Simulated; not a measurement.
Cu Kα1 powder pattern (kinematic, no thermal factors).
2θ (°) (relative intensity): 13.37 (15), 18.93 (14), 23.25 (100), 26.90 (22), 26.93 (11), 30.15 (9), 33.12 (7), 38.41 (19), 38.43 (37), 40.84 (4), 43.15 (4), 45.38 (34), 45.41 (17), 47.53 (10), 49.62 (3), 51.60 (5), 55.44 (6), 55.50 (3), 57.31 (2), 57.34 (2), 59.18 (2), 60.92 (7), 60.95 (14), 62.67 (4), 62.69 (4), 62.73 (4), 64.41 (2), 66.12 (1), 69.47 (13), 69.51 (7), 72.79 (2), 74.35 (8), 74.38 (4), 74.43 (4), 77.58 (2), 79.14 (1), 82.27 (2), 82.32 (4), 86.94 (6), 86.97 (6), 87.02 (6), 88.50 (2), 88.54 (4)

The pattern is computed from a structure relaxed with DFT PBE, scalar-relativistic, plane waves, PAW. No spin polarisation. Its elements are Al, Bi, Br.

**Question.** Give the structure.

**Answer.** Al₂BiBr.
Space group P-4m2 (No. 115). a = 4.684 Å, b = 4.684 Å, c = 6.617 Å, α = 90.00°, β = 90.00°, γ = 90.00°
```json
{"atom": "Al", "site": "2g", "symmetry": "2mm.", "x": "0.5000", "y": "0.0000", "z": "0.7552"}
{"atom": "Bi", "site": "1b", "symmetry": "-4m2", "x": "0.5000", "y": "0.5000", "z": "0.0000"}
{"atom": "Br", "site": "1d", "symmetry": "-4m2", "x": "0.0000", "y": "0.0000", "z": "0.5000"}
```

A pattern alone doesn't exclude other cells with like lines; this is the one computed.

Another cell of Al2BiBr relaxed alike, in P-1, lies 0.31 eV/atom lower, so this cell isn't the stable form at this level.

The cell was found from a structure generator's guess, not taken from experiment.

Wall time of the runs, where recorded: PBE single point (4 atoms), 71 s; PBE cell relaxation (2 runs, 4 to 8 atoms), 74 s to 1.9 min each. They ran on one thread of Intel Xeon 6975P-C (Granite Rapids). Launch command: `dft run input.yaml --threads 1 --pin off --max-ram 2560MiB --backend cpu --events-out ev --progress --plain --runs-dir out`. Each time covers all that its run computed. The hosts were shared, so the times are rough. The program was a development build.
